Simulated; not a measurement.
AlGaN2 as one 4-atom ordering (P4/mmm) on the rocksalt lattice, relaxed with r2SCAN: 5 runs, each a calculation of independent-particle optics. It is tetragonal, P4/mmm (No. 123); a = 2.923 Å, c = 4.137 Å in the conventional setting, 8.83 Å³ an atom. Al has 6 N at 2.07 Å; N has 4 Ga at 2.07 Å and 2 Al at 2.07 Å; Ga has 6 N at 2.07 Å; N has 4 Al at 2.07 Å and 2 Ga at 2.07 Å. The structure was generated, not taken from experiment, and needn't be the ground state; spin polarisation is off.

```xyz
4
Lattice="2.9226 0.0000 0.0000 0.0000 2.9226 0.0000 0.0000 0.0000 4.1372" Properties=species:S:1:pos:R:3 pbc="T T T"
Al    0.0000    0.0000    0.0000
N     0.0000    0.0000    2.0686
Ga    1.4613    1.4613    2.0686
N     1.4613    1.4613    0.0000
```

On meshes this coarse, single peaks can be features of the mesh. No local fields, no excitons; the zone sum runs over the cells of the mesh, and ε∞ includes the bands left out of the spectrum. Up to four peaks are listed, those above 15 % of the tallest and inside the complete range; the four can differ from row to row. Rows marked drawn have settings drawn at random (some not listed).

```csv
functional,k mesh,broadening (eV),scissors (eV),range (eV),settings,direct gap on the mesh before scissors (eV),ε∞ xx,ε∞ yy,ε∞ zz,complete up to (eV),tallest peaks of mean ε₂ (eV)
r2SCAN,6×6×6,0.1,0.00,0–12,chosen,2.92,5.80,5.80,5.81,12.0,7.70 8.85 11.05 11.65
PBE,6×6×6,0.1,1.36 (to HSE06),0–12,chosen,2.32,5.78,5.78,5.80,12.0,8.35 9.35 11.55
r2SCAN,6×6×4,0.03,0.00,0.5–20,drawn,2.92,5.79,5.79,5.81,20.0,7.70 8.90 9.20 11.00
r2SCAN,8×8×6,0.4,0.00,2–6,drawn,2.92,5.80,5.80,5.82,6.0,none
```

**Question.** Estimate from these rows what the further settings give.

| functional | k mesh | broadening (eV) | scissors (eV) | range (eV) | settings |
| --- | --- | --- | --- | --- | --- |
| PBE | 6×6×6 | 0.1 | 0.00 | 0–12 | chosen |

**Answer.**

| functional | k mesh | broadening (eV) | scissors (eV) | range (eV) | settings | direct gap on the mesh before scissors (eV) | ε∞ xx | ε∞ yy | ε∞ zz | complete up to (eV) | tallest peaks of mean ε₂ (eV) |
| --- | --- | --- | --- | --- | --- | --- | --- | --- | --- | --- | --- |
| PBE | 6×6×6 | 0.1 | 0.00 | 0–12 | chosen | 2.32 | 6.58 | 6.58 | 6.61 | 12.0 | 7.00 8.00 10.20 11.20 |

The fundamental gap is indirect (1.18 eV with PBE on 6×6×6); the table holds the direct one.

Spin-orbit coupling is left out.

Cost: 5 timed runs behind this (inputs of 4 atoms) took 6.9 to 15 s of wall time each (median 11 s), on 4 threads of Arm Neoverse V2. Launch command: `dft run input.yaml --threads 4 --pin off --max-ram 3686MiB --backend cpu --events-out ev --progress --plain --runs-dir out`. The hosts were shared, so the times are rough. The program was a development build.
